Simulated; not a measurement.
Molecular dynamics on a 1×1×1 supercell (3 atoms) of Ca₂Si (antifluorite), relaxed with r2SCAN. Forces come from r2SCAN in a PAW code: constant energy and volume (NVE), velocities drawn at 200 K, steps of 3 fs. Spin polarisation is off, nuclei are classical, and the run is far too short for thermal averages. The structure comes from a prototype and may be hypothetical.

```yaml
crystal:
  lattice:
    - [0.0, 3.5797138339, 3.5797138339]
    - [3.5797138339, 0.0, 3.5797138339]
    - [3.5797138339, 3.5797138339, 0.0]
  atoms:
    - { symbol: Si, position: [0.0, 0.0, 0.0] }
    - { symbol: Ca, position: [0.25, 0.25, 0.25] }
    - { symbol: Ca, position: [0.75, 0.75, 0.75] }
kpoints:
  mp_grid: { grid: [4, 4, 4] }
hamiltonian:
  xc: r2scan
scf:
  occupations: { method: fermi_dirac, width: 0.02 }
md:
  ensemble: nve
  temperature: 200
  timestep: 3.0
  n_steps: 30
  initial_velocities: maxwell_boltzmann
  seed: 1189
```

Run as `dft run input.yaml --threads 4 --pin off --max-ram 3686MiB --backend cpu --events-out ev --progress --plain --runs-dir out`.

Question: What wall time did it need on 4 threads of Arm Neoverse N1, on a shared host, and what peak of host memory did it reach?

Answer: About 2.1 min, with a peak of 0.71 GiB.

| step | t (fs) | T (K) | free energy F from step 0 (meV/atom) | kinetic energy (meV/atom) | largest force (eV/Å) |
| --- | --- | --- | --- | --- | --- |
| 0 | 0 | 200 | 0.0 | 17.2 | 0.00 |
| 1 | 3 | 197 | 0.2 | 17.0 | 0.07 |
| 2 | 6 | 190 | 0.9 | 16.4 | 0.14 |
| 3 | 9 | 178 | 1.9 | 15.3 | 0.21 |
| 4 | 12 | 162 | 3.3 | 13.9 | 0.27 |
| 5 | 15 | 142 | 5.0 | 12.3 | 0.34 |
| 6 | 18 | 121 | 6.9 | 10.4 | 0.39 |
| 7 | 21 | 98 | 8.8 | 8.4 | 0.45 |
| 8 | 24 | 75 | 10.8 | 6.5 | 0.50 |
| 9 | 27 | 54 | 12.6 | 4.7 | 0.54 |
| 10 | 30 | 36 | 14.2 | 3.1 | 0.57 |
| 11 | 33 | 21 | 15.5 | 1.8 | 0.60 |
| 12 | 36 | 10 | 16.4 | 0.8 | 0.62 |
| 13 | 39 | 4 | 16.9 | 0.3 | 0.62 |
| 14 | 42 | 3 | 17.0 | 0.3 | 0.62 |
| 15 | 45 | 8 | 16.6 | 0.7 | 0.61 |
| 16 | 48 | 17 | 15.8 | 1.5 | 0.59 |
| 17 | 51 | 31 | 14.6 | 2.6 | 0.57 |
| 18 | 54 | 48 | 13.2 | 4.1 | 0.53 |
| 19 | 57 | 67 | 11.5 | 5.8 | 0.49 |
| 20 | 60 | 88 | 9.7 | 7.6 | 0.45 |
| 21 | 63 | 109 | 7.9 | 9.4 | 0.40 |
| 22 | 66 | 129 | 6.1 | 11.1 | 0.34 |
| 23 | 69 | 148 | 4.5 | 12.7 | 0.28 |
| 24 | 72 | 163 | 3.2 | 14.1 | 0.23 |
| 25 | 75 | 176 | 2.1 | 15.2 | 0.20 |
| 26 | 78 | 185 | 1.3 | 15.9 | 0.16 |
| 27 | 81 | 189 | 0.9 | 16.3 | 0.12 |
| 28 | 84 | 190 | 0.9 | 16.3 | 0.14 |
| 29 | 87 | 186 | 1.2 | 16.0 | 0.16 |
| 30 | 90 | 178 | 1.9 | 15.3 | 0.18 |

The temperature starts at 200 K, is lowest at step 14 (3 K, 42 fs) and ends at 178 K. The atoms start on their lattice sites with kinetic energy alone, so much of it first passes into potential energy. The conserved energy stays within 0.05 meV an atom. By the last step the atoms have moved 0.03 Å in the root mean square, the drift of the whole cell taken out, 0.03 Å at most.

Positions (Å) and forces (eV/Å) at step 30:
```
Si  -0.019   0.017   0.023     0.096  -0.087  -0.119
Ca   1.803   1.777   1.767    -0.078   0.075   0.139
Ca   5.370   5.370   5.376    -0.017   0.012  -0.020
```
